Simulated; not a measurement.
# Residual resistivity of an alloy: Ta(100) with 4 layers of random Ta-Mo, 2x2

How strongly does chemical disorder scatter in Ta(100) with 4 layers of random Ta-Mo, 2x2?

Calculated with an electronic-structure code; plane-wave DFT, PBE, PAW files; ballistic transport by layer matching (Landauer), zero bias; PAW set soft_1.

### Step 1. The starting structure

The cell holds 56 atoms: 44 Ta and 12 Mo. Cell: a = 6.605 Å, b = 6.605 Å, c = 23.118 Å, α = 90.0°, β = 90.0°, γ = 90.0°. It derives from Ta. Regions: lead, 40 atoms (40 Ta); scattering region, 16 atoms (12 Mo and 4 Ta). The structure is stacked along c, and the current runs across the ab planes.

### Step 2. With 4 alloy layers

In 4 layers a share of 0.75 of the sites is given to Mo at random. The layers about the cell's end stay perfect and serve as the lead. Energies from -0.05 to 0.05 eV in steps of 0.05 eV are too few for the program's thermal sum, so it prints no conductance; for a metal the transmission near the Fermi level serves, at a fraction of the cost.

Contents of input.yaml:

```yaml
crystal:
  lattice:
    - [6.60512, 0.0, 0.0]
    - [0.0, 6.60512, 0.0]
    - [0.0, 0.0, 23.11792]
  atoms:
    - { symbol: Ta, position: [0.0, 0.0, 0.0357142857] }
    - { symbol: Ta, position: [0.0, 0.5, 0.0357142857] }
    - { symbol: Ta, position: [0.5, 0.0, 0.0357142857] }
    - { symbol: Ta, position: [0.5, 0.5, 0.0357142857] }
    - { symbol: Ta, position: [0.25, 0.25, 0.1071428571] }
    - { symbol: Ta, position: [0.25, 0.75, 0.1071428571] }
    - { symbol: Ta, position: [0.75, 0.25, 0.1071428571] }
    - { symbol: Ta, position: [0.75, 0.75, 0.1071428571] }
    - { symbol: Ta, position: [0.0, 0.0, 0.1785714286] }
    - { symbol: Ta, position: [0.0, 0.5, 0.1785714286] }
    - { symbol: Ta, position: [0.5, 0.0, 0.1785714286] }
    - { symbol: Ta, position: [0.5, 0.5, 0.1785714286] }
    - { symbol: Ta, position: [0.25, 0.25, 0.25] }
    - { symbol: Ta, position: [0.25, 0.75, 0.25] }
    - { symbol: Ta, position: [0.75, 0.25, 0.25] }
    - { symbol: Ta, position: [0.75, 0.75, 0.25] }
    - { symbol: Ta, position: [0.0, 0.0, 0.3214285714] }
    - { symbol: Ta, position: [0.0, 0.5, 0.3214285714] }
    - { symbol: Ta, position: [0.5, 0.0, 0.3214285714] }
    - { symbol: Ta, position: [0.5, 0.5, 0.3214285714] }
    - { symbol: Mo, position: [0.25, 0.25, 0.3928571429] }
    - { symbol: Ta, position: [0.25, 0.75, 0.3928571429] }
    - { symbol: Mo, position: [0.75, 0.25, 0.3928571429] }
    - { symbol: Mo, position: [0.75, 0.75, 0.3928571429] }
    - { symbol: Mo, position: [0.0, 0.0, 0.4642857143] }
    - { symbol: Ta, position: [0.0, 0.5, 0.4642857143] }
    - { symbol: Mo, position: [0.5, 0.0, 0.4642857143] }
    - { symbol: Mo, position: [0.5, 0.5, 0.4642857143] }
    - { symbol: Mo, position: [0.25, 0.25, 0.5357142857] }
    - { symbol: Mo, position: [0.25, 0.75, 0.5357142857] }
    - { symbol: Ta, position: [0.75, 0.25, 0.5357142857] }
    - { symbol: Mo, position: [0.75, 0.75, 0.5357142857] }
    - { symbol: Mo, position: [0.0, 0.0, 0.6071428571] }
    - { symbol: Mo, position: [0.0, 0.5, 0.6071428571] }
    - { symbol: Ta, position: [0.5, 0.0, 0.6071428571] }
    - { symbol: Mo, position: [0.5, 0.5, 0.6071428571] }
    - { symbol: Ta, position: [0.25, 0.25, 0.6785714286] }
    - { symbol: Ta, position: [0.25, 0.75, 0.6785714286] }
    - { symbol: Ta, position: [0.75, 0.25, 0.6785714286] }
    - { symbol: Ta, position: [0.75, 0.75, 0.6785714286] }
    - { symbol: Ta, position: [0.0, 0.0, 0.75] }
    - { symbol: Ta, position: [0.0, 0.5, 0.75] }
    - { symbol: Ta, position: [0.5, 0.0, 0.75] }
    - { symbol: Ta, position: [0.5, 0.5, 0.75] }
    - { symbol: Ta, position: [0.25, 0.25, 0.8214285714] }
    - { symbol: Ta, position: [0.25, 0.75, 0.8214285714] }
    - { symbol: Ta, position: [0.75, 0.25, 0.8214285714] }
    - { symbol: Ta, position: [0.75, 0.75, 0.8214285714] }
    - { symbol: Ta, position: [0.0, 0.0, 0.8928571429] }
    - { symbol: Ta, position: [0.0, 0.5, 0.8928571429] }
    - { symbol: Ta, position: [0.5, 0.0, 0.8928571429] }
    - { symbol: Ta, position: [0.5, 0.5, 0.8928571429] }
    - { symbol: Ta, position: [0.25, 0.25, 0.9642857143] }
    - { symbol: Ta, position: [0.25, 0.75, 0.9642857143] }
    - { symbol: Ta, position: [0.75, 0.25, 0.9642857143] }
    - { symbol: Ta, position: [0.75, 0.75, 0.9642857143] }
kpoints:
  mp_grid: { grid: [4, 4, 1] }
hamiltonian:
  xc: pbe
  pseudopotentials: { kind: paw, paw: { folder: soft_1 } }
scf:
  occupations: { method: fermi_dirac, width: 0.1 }
output:
  transmission: { leads: [[0, 4]], kmesh: [8, 8], e_range: [-0.05, 0.05], de: 0.05 }
  write_potential: true
  write_density: true
  volumetric_format: npy
```

Run with:

```console
$ dft run input.yaml --threads 4 --pin off --max-ram 15360MiB --backend cpu --events-out ev --progress --plain --runs-dir out
```

Numbers of over 12 decimals in the logs are rounded to 6 here.

The log of the run:

```text
Engine: dft, aarch64-unknown-linux-gnu
Pseudopotentials: kind: paw
Pseudopotential: Ta, paw, valence charge 13, recommended cutoff 420 eV (normal), soft_1/Ta.paw
Pseudopotential: Mo, paw, valence charge 14, recommended cutoff 420 eV (normal), soft_1/Mo.paw
Functional definition: PBE
  parameter kappa = 0.804
  parameter beta = 0.066725
  exchange = pbe_x(kappa = kappa, mu = beta*pi^2/3)
  correlation = pbe_c(beta = beta)
Crystal: 56 atoms, lattice volume = 1008.580 Å³
Basis set: ecut = 420 eV, 19677 PW (Γ)
Bands: 444, of which v1, the nominal top of the filled ones, is band 370 counted from 1 (369 counted from 0)
Symmetry: 4 space group operations
Space group: C2/m (ITA 12), of the structure as read, at distance tolerance 1.0e-4 Å
k-points: 7 of 16
Non-local potential: Ta, projectors of the file, l = 0: 3, l = 1: 2, l = 2: 2, l = 3: 1
Non-local potential: Mo, projectors of the file, l = 0: 3, l = 1: 2, l = 2: 2, l = 3: 1
PAW form: soft (Blöchl's): semilocal exchange-correlation on the pseudo side does not see the compensation charge
PAW one-centre angular grid: Ta, 590 points (default); XC on 64 Gauss nodes
PAW one-centre angular grid: Mo, 590 points (default); XC on 64 Gauss nodes
Initial density: superposition of atomic densities (chi_scale 0.1, normalization cell, long waves of neutral atoms (reshape's long-wave potential 14.26 eV rms, cloud 3.24 Å wide))
Initial wavefunctions: pseudopotential atomic-orbital guess
Functional: x = pbe(κ = 0.804, μ = 0.219515), c = pbe(β = 0.066725)
SCF iter   1: F=—  HF=-496717.562168 eV  |F-HF|=—  |Δ(HF+E_count)|=         —  Δρ=1.78e-1  dr2=9.53e3  ethr=3.10e-3  ⟨swp⟩=6.9  Hψ=13284  notcnv=0
preconditioner: auto → Kerker (q_TF=auto, 2.591 Å⁻¹)  [metal: Δε(μ)=0.012 eV  Ē_g=4.814 eV  σ=0.100 eV  W_gap=0.03  n_scr=294 (ndim 8)  ℏωp=20.0 eV  f_vac=0.000  D(μ)=40.21/eV (n_scr^D=318)]
SCF iter   2: F=—  HF=-496559.391231 eV  |F-HF|=—  |Δ(HF+E_count)|=    1.58e2  Δρ=7.27e-2  dr2=1.87e3  ethr=3.10e-3  ⟨swp⟩=13.0  Hψ=14202  notcnv=0  defer=4
SCF iter   3: F=—  HF=-496541.053592 eV  |F-HF|=—  |Δ(HF+E_count)|=    1.83e1  Δρ=4.22e-2  dr2=1.50e2  ethr=3.10e-3  ⟨swp⟩=12.0  Hψ=15928  notcnv=0  defer=101
SCF iter   4: F=—  HF=-496538.059183 eV  |F-HF|=—  |Δ(HF+E_count)|=    2.99e0  Δρ=1.86e-2  dr2=4.23e1  ethr=3.10e-3  ⟨swp⟩=17.7  Hψ=20419  notcnv=0  defer=43
SCF iter   5: F=—  HF=-496537.187539 eV  |F-HF|=—  |Δ(HF+E_count)|=   8.72e-1  Δρ=9.70e-3  dr2=1.21e1  ethr=3.10e-3  ⟨swp⟩=2.0  Hψ=3516  notcnv=0  defer=39
SCF iter   6: F=—  HF=-496536.906892 eV  |F-HF|=—  |Δ(HF+E_count)|=   2.81e-1  Δρ=2.48e-3  dr2=9.57e-1  ethr=1.63e-3  ⟨swp⟩=4.3  Hψ=4008  notcnv=0  defer=48
SCF iter   7: F=—  HF=-496536.896067 eV  |F-HF|=—  |Δ(HF+E_count)|=   1.08e-2  Δρ=5.79e-4  dr2=7.52e-2  ethr=1.29e-4  ⟨swp⟩=5.1  Hψ=4310  notcnv=0  defer=48
SCF iter   8: F=—  HF=-496536.896446 eV  |F-HF|=—  |Δ(HF+E_count)|=   3.80e-4  Δρ=1.71e-4  dr2=4.46e-3  ethr=1.02e-5  ⟨swp⟩=3.1  Hψ=3584  notcnv=0  defer=46
SCF iter   9: F=—  HF=-496536.896513 eV  |F-HF|=—  |Δ(HF+E_count)|=   6.69e-5  Δρ=1.70e-5  dr2=1.51e-5  ethr=6.03e-7  ⟨swp⟩=3.1  Hψ=3908  notcnv=0  defer=46
SCF iter  10: F=—  HF=-496536.895935 eV  |F-HF|=—  |Δ(HF+E_count)|=   5.78e-4  Δρ=6.19e-6  dr2=1.55e-6  ethr=2.04e-9  ⟨swp⟩=3.6  Hψ=4602  notcnv=0  defer=44
SCF iter  11: F=-496536.895935 eV  HF=-496536.895935 eV  |F-HF|=7.04e-8  |Δ(HF+E_count)|=   1.03e-7  Δρ=1.12e-6  dr2=7.33e-8  ethr=1.35e-11  ⟨swp⟩=16.7  Hψ=15659  notcnv=0
SCF 1 converged in 11 iterations: F = -496536.895935 eV  dr2 = 7.33e-8
  greatest PAW one-centre occupation: 0.999 electrons in one spin orbital (limit 2), on the Ta atom at site 38 (counted from 0), in its partial waves of l = 0
transmission: 90 of 882 steps passed
transmission: 180 of 882 steps passed
[...]
transmission: 882 of 882 steps passed
SCF converged after 11 iterations
Free energy (F): -496536.895935 eV
Harris-Foulkes:  -496536.895935 eV  (|F-HF|=7.04e-8)
Internal energy: -496534.987941 eV  (E = F + TS)
E sigma→0 (E₀):  -496535.941938 eV
Entropy (-TS):   -1.907995 eV (-34.071 meV/atom)
Fermi energy:    18.301554 eV
--- Per-component energies (eV) ---
  E_band       = -5792.324725
  E_kinetic    = 22315.263083
  E_local      = -35201.897764  (includes V_loc(G=0)·N_el)
  E_nonlocal   = 1294.857548
  E_hartree    = 12566.692587
  E_xc         = -16228.328171
  E_vxc        = -12887.793297  (∫ρ·V_xc dr)
  E_paw        = -403942.344428  (= ΣΔE_a)
  E_vpaw       = -6446.161470  (= ΣTr[D̂ρ^β])
  E_aug_tail   = 0.004772  (compensation charges beyond the density's cutoff)
  E_ewald      = -77339.235568
  E_smearing   = -1.907995  (= −TS)
  E_closure    = 0.000000  (closes the sum)
  Σ components = -496536.895935   (vs F -496536.895935, Δ=0.00e0)
--- Band table (eV; the first three rows and the last of 7) ---
  k-point 0: bands = [... 366 lower, 18.9738, 19.0063, 19.0108, 19.0109, 19.0112, 19.0953, 19.0966, 19.1039, ... 70 higher]
  k-point 1: bands = [... 366 lower, 18.5808, 18.5882, 18.6541, 18.6713, 18.7051, 18.7085, 18.7403, 18.7567, ... 70 higher]
  k-point 2: bands = [... 366 lower, 18.1786, 18.1814, 18.1915, 18.1943, 18.2396, 18.2465, 18.3465, 18.3481, ... 70 higher]
  k-point 6: bands = [... 366 lower, 17.6387, 17.6441, 17.6615, 17.6647, 17.6657, 17.6676, 17.6701, 17.6709, ... 70 higher]
--- Transmission ---
  basis      : 377 plane waves across, 42 finite elements along
  points     : 21, standing for a mesh of 8 x 8
  energies   : 3 from -0.050000 to 0.050000 eV about the Fermi level, 0.050000 eV apart; the leads are filled to 0.000000 eV, and channels, transmission and decay are at 0.000000 eV
  crystal 0  : Ta4, at the sites [0, 4], period 1.6513 Å, over 16.51 Å; its Hamiltonian steps by up to 3.6 meV
    offset         : up to 0.0000 Å between an atom of the period and one for which it stands
    channels       : 1.048438e1 a spin
    conductance    : none, the energies end too early or step too widely for 300 K: set another output.transmission.e_range or a lower de, or, where they end at an eighth of basis.ecutwfc, a higher one
  junction   : crystal 0 to crystal 0, 0.70 to 22.16 Å
    transmission   : 5.804702e0 a spin
    conductance    : none, the energies end too early or step too widely for 300 K: set another output.transmission.e_range or a lower de, or, where they end at an eighth of basis.ecutwfc, a higher one
```

The job ended after 13 min (4 threads of Arm Neoverse V1, shared host; peak memory 8.4 GiB; 44 min of CPU time).

Numbers from this step:

```
free energy                                    : -496536.8959 eV
energy at zero smearing                        : -496535.9419 eV
Fermi energy                                   : 18.30 eV
cell area                                      : 43.63 Å²
transmission per spin nearest the Fermi level  : 5.805
open channels per spin nearest the Fermi level : 10.48
step of the lead's potential                   : 3.6 meV
```

Per spin. Table of transmission, zone mean by energy, zero at the Fermi level:

```csv
energy (eV),"transmission, zone mean"
-0.0500,5.95
0.0000,5.80
0.0500,5.59
```

Per spin. The open channels, zone mean, lead by energy, zero at the Fermi level:

```csv
energy (eV),"open channels, zone mean, lead"
-0.0500,10.3
0.0000,10.5
0.0500,9.86
```

Transmission over k1 and k2. At 0.0000 eV from the Fermi level.

Values, 8 rows by 8 columns:
```
2.94 2.75 3.91 5.26 6.01 5.27 3.65 2.63
2.40 3.91 7.17 8.46 8.63 8.38 7.08 3.65
4.21 5.26 8.46 8.78 9.13 9.04 8.38 5.27
5.39 6.01 8.63 9.13 9.69 9.13 8.63 6.01
4.21 5.27 8.38 9.04 9.13 8.78 8.46 5.26
2.40 3.65 7.08 8.38 8.63 8.46 7.17 3.91
2.94 2.63 3.65 5.27 6.01 5.26 3.91 2.75
3.18 2.94 2.40 4.21 5.39 4.21 2.40 2.94
```
Columns: k1 (b1) from -0.5 to 0.375; rows upwards: k2 (b2) from -0.5 to 0.375.

Open channels over k1 and k2. At 0.0000 eV from the Fermi level.

Ten even steps from '_' (4.0) to '@' (14.0):
```
::__++%%%%%%++__
==++@@@@@@@@@@++
**%%@@######@@%%
**%%@@######@@%%
**%%@@######@@%%
==++@@@@@@@@@@++
::__++%%%%%%++__
__::==******==::
```
Columns: k1 (b1) from -0.5 to 0.375; rows upwards: k2 (b2) from -0.5 to 0.375.

Over the solved energies the transmission per spin lies between 5.59 and 5.95, out of 10.2 channels of the lead on average (up to 10.5).

### Step 3. With 8 alloy layers

In 8 layers a share of 0.75 of the sites is given to Mo at random. A fresh draw is used; the growth of the resistance with length is what counts.

System of this step: Ta(100) with 8 layers of random Ta-Mo, 2x2. The cell holds 72 atoms: 48 Ta and 24 Mo. Its edges and angles: a = 6.605 Å, b = 6.605 Å, c = 29.723 Å, α = 90.0°, β = 90.0°, γ = 90.0°. It derives from Ta. Regions: lead, 40 atoms (40 Ta); scattering region, 32 atoms (8 Ta and 24 Mo). The structure is stacked along c, and the current runs across the ab planes.

Contents of input.yaml:

```yaml
crystal:
  lattice:
    - [6.60512, 0.0, 0.0]
    - [0.0, 6.60512, 0.0]
    - [0.0, 0.0, 29.72304]
  atoms:
    - { symbol: Ta, position: [0.0, 0.0, 0.0277777778] }
    - { symbol: Ta, position: [0.0, 0.5, 0.0277777778] }
    - { symbol: Ta, position: [0.5, 0.0, 0.0277777778] }
    - { symbol: Ta, position: [0.5, 0.5, 0.0277777778] }
    - { symbol: Ta, position: [0.25, 0.25, 0.0833333333] }
    - { symbol: Ta, position: [0.25, 0.75, 0.0833333333] }
    - { symbol: Ta, position: [0.75, 0.25, 0.0833333333] }
    - { symbol: Ta, position: [0.75, 0.75, 0.0833333333] }
    - { symbol: Ta, position: [0.0, 0.0, 0.1388888889] }
    - { symbol: Ta, position: [0.0, 0.5, 0.1388888889] }
    - { symbol: Ta, position: [0.5, 0.0, 0.1388888889] }
    - { symbol: Ta, position: [0.5, 0.5, 0.1388888889] }
    - { symbol: Ta, position: [0.25, 0.25, 0.1944444444] }
    - { symbol: Ta, position: [0.25, 0.75, 0.1944444444] }
    - { symbol: Ta, position: [0.75, 0.25, 0.1944444444] }
    - { symbol: Ta, position: [0.75, 0.75, 0.1944444444] }
    - { symbol: Ta, position: [0.0, 0.0, 0.25] }
    - { symbol: Ta, position: [0.0, 0.5, 0.25] }
    - { symbol: Ta, position: [0.5, 0.0, 0.25] }
    - { symbol: Ta, position: [0.5, 0.5, 0.25] }
    - { symbol: Ta, position: [0.25, 0.25, 0.3055555556] }
    - { symbol: Mo, position: [0.25, 0.75, 0.3055555556] }
    - { symbol: Mo, position: [0.75, 0.25, 0.3055555556] }
    - { symbol: Mo, position: [0.75, 0.75, 0.3055555556] }
    - { symbol: Mo, position: [0.0, 0.0, 0.3611111111] }
    - { symbol: Mo, position: [0.0, 0.5, 0.3611111111] }
    - { symbol: Mo, position: [0.5, 0.0, 0.3611111111] }
    - { symbol: Ta, position: [0.5, 0.5, 0.3611111111] }
    - { symbol: Mo, position: [0.25, 0.25, 0.4166666667] }
    - { symbol: Mo, position: [0.25, 0.75, 0.4166666667] }
    - { symbol: Mo, position: [0.75, 0.25, 0.4166666667] }
    - { symbol: Ta, position: [0.75, 0.75, 0.4166666667] }
    - { symbol: Mo, position: [0.0, 0.0, 0.4722222222] }
    - { symbol: Mo, position: [0.0, 0.5, 0.4722222222] }
    - { symbol: Ta, position: [0.5, 0.0, 0.4722222222] }
    - { symbol: Mo, position: [0.5, 0.5, 0.4722222222] }
    - { symbol: Mo, position: [0.25, 0.25, 0.5277777778] }
    - { symbol: Mo, position: [0.25, 0.75, 0.5277777778] }
    - { symbol: Mo, position: [0.75, 0.25, 0.5277777778] }
    - { symbol: Mo, position: [0.75, 0.75, 0.5277777778] }
    - { symbol: Ta, position: [0.0, 0.0, 0.5833333333] }
    - { symbol: Mo, position: [0.0, 0.5, 0.5833333333] }
    - { symbol: Ta, position: [0.5, 0.0, 0.5833333333] }
    - { symbol: Mo, position: [0.5, 0.5, 0.5833333333] }
    - { symbol: Mo, position: [0.25, 0.25, 0.6388888889] }
    - { symbol: Mo, position: [0.25, 0.75, 0.6388888889] }
    - { symbol: Mo, position: [0.75, 0.25, 0.6388888889] }
    - { symbol: Mo, position: [0.75, 0.75, 0.6388888889] }
    - { symbol: Mo, position: [0.0, 0.0, 0.6944444444] }
    - { symbol: Mo, position: [0.0, 0.5, 0.6944444444] }
    - { symbol: Ta, position: [0.5, 0.0, 0.6944444444] }
    - { symbol: Ta, position: [0.5, 0.5, 0.6944444444] }
    - { symbol: Ta, position: [0.25, 0.25, 0.75] }
    - { symbol: Ta, position: [0.25, 0.75, 0.75] }
    - { symbol: Ta, position: [0.75, 0.25, 0.75] }
    - { symbol: Ta, position: [0.75, 0.75, 0.75] }
    - { symbol: Ta, position: [0.0, 0.0, 0.8055555556] }
    - { symbol: Ta, position: [0.0, 0.5, 0.8055555556] }
    - { symbol: Ta, position: [0.5, 0.0, 0.8055555556] }
    - { symbol: Ta, position: [0.5, 0.5, 0.8055555556] }
    - { symbol: Ta, position: [0.25, 0.25, 0.8611111111] }
    - { symbol: Ta, position: [0.25, 0.75, 0.8611111111] }
    - { symbol: Ta, position: [0.75, 0.25, 0.8611111111] }
    - { symbol: Ta, position: [0.75, 0.75, 0.8611111111] }
    - { symbol: Ta, position: [0.0, 0.0, 0.9166666667] }
    - { symbol: Ta, position: [0.0, 0.5, 0.9166666667] }
    - { symbol: Ta, position: [0.5, 0.0, 0.9166666667] }
    - { symbol: Ta, position: [0.5, 0.5, 0.9166666667] }
    - { symbol: Ta, position: [0.25, 0.25, 0.9722222222] }
    - { symbol: Ta, position: [0.25, 0.75, 0.9722222222] }
    - { symbol: Ta, position: [0.75, 0.25, 0.9722222222] }
    - { symbol: Ta, position: [0.75, 0.75, 0.9722222222] }
kpoints:
  mp_grid: { grid: [4, 4, 1] }
hamiltonian:
  xc: pbe
  pseudopotentials: { kind: paw, paw: { folder: soft_1 } }
scf:
  occupations: { method: fermi_dirac, width: 0.1 }
output:
  transmission: { leads: [[0, 4]], kmesh: [8, 8], e_range: [-0.05, 0.05], de: 0.05 }
  write_potential: true
  write_density: true
  volumetric_format: npy
```

The log of the run:

```text
[...]
Crystal: 72 atoms, lattice volume = 1296.745 Å³
Basis set: ecut = 420 eV, 25307 PW (Γ)
Bands: 576, of which v1, the nominal top of the filled ones, is band 480 counted from 1 (479 counted from 0)
Symmetry: 1 space group operations
[...]
k-points: 10 of 16 (time reversal used)
[...]
SCF iter   1: F=—  HF=-595955.287756 eV  |F-HF|=—  |Δ(HF+E_count)|=         —  Δρ=1.88e-1  dr2=1.70e4  ethr=3.10e-3  ⟨swp⟩=6.6  Hψ=23936  notcnv=0
[...]
SCF iter  11: F=-595742.114731 eV  HF=-595742.114731 eV  |F-HF|=3.61e-9  |Δ(HF+E_count)|=   2.91e-9  Δρ=2.51e-7  dr2=3.89e-9  ethr=5.65e-12  ⟨swp⟩=1.0  Hψ=13233  notcnv=0
SCF 1 converged in 11 iterations: F = -595742.114731 eV  dr2 = 3.89e-9
[...]
transmission: 189 of 1836 steps passed
transmission: 369 of 1836 steps passed
[...]
transmission: 1836 of 1836 steps passed
SCF converged after 11 iterations
Free energy (F): -595742.114731 eV
[...]
Internal energy: -595739.810097 eV  (E = F + TS)
E sigma→0 (E₀):  -595740.962414 eV
Entropy (-TS):   -2.304634 eV (-32.009 meV/atom)
Fermi energy:    18.210766 eV
[...]
--- Band table (eV; the first three rows and the last of 10) ---
  k-point 0: bands = [... 476 lower, 18.6099, 18.6531, 18.7045, 18.7148, 18.8299, 18.8495, 18.8801, 18.8817, ... 92 higher]
  k-point 1: bands = [... 476 lower, 18.4627, 18.4826, 18.4955, 18.5301, 18.5382, 18.5488, 18.5706, 18.5758, ... 92 higher]
  k-point 2: bands = [... 476 lower, 18.0682, 18.0729, 18.0788, 18.1040, 18.1130, 18.1276, 18.1488, 18.1769, ... 92 higher]
  k-point 9: bands = [... 476 lower, 17.5726, 17.5772, 17.5782, 17.5796, 17.5802, 17.5821, 17.5839, 17.5857, ... 92 higher]
--- Transmission ---
  basis      : 377 plane waves across, 54 finite elements along
  points     : 34, standing for a mesh of 8 x 8
[...]
channels       : 1.048438e1 a spin
[...]
junction   : crystal 0 to crystal 0, 0.70 to 28.77 Å
    transmission   : 4.474860e0 a spin
[...]
```

Wall time 35 min (4 threads); peak memory 8.5 GiB.

This step gave:

| Item | Value |
| --- | --- |
| free energy | -595742.1147 eV |
| energy at zero smearing | -595740.9624 eV |
| Fermi energy | 18.21 eV |
| transmission per spin nearest the Fermi level | 4.475 |
| step of the lead's potential | 6.9 meV |

Per spin. Table of transmission, zone mean by energy, zero at the Fermi level:

```csv
energy (eV),"transmission, zone mean"
-0.0500,4.51
0.0000,4.47
0.0500,4.45
```

Over the solved energies the transmission per spin lies between 4.45 and 4.51, out of 10.3 channels of the lead on average (up to 10.5).

(Continued in part 2 of 2.)

[Logs are printed without paths, hosts, clocks, repeated set-up lines and the standing remarks that a program may print on its own settings, such as how far it seeks lower states.]

[Hosts, paths, dates, database ids (printed as entryN), source tags and the programs' standing remarks are cut or masked in the printed files.]
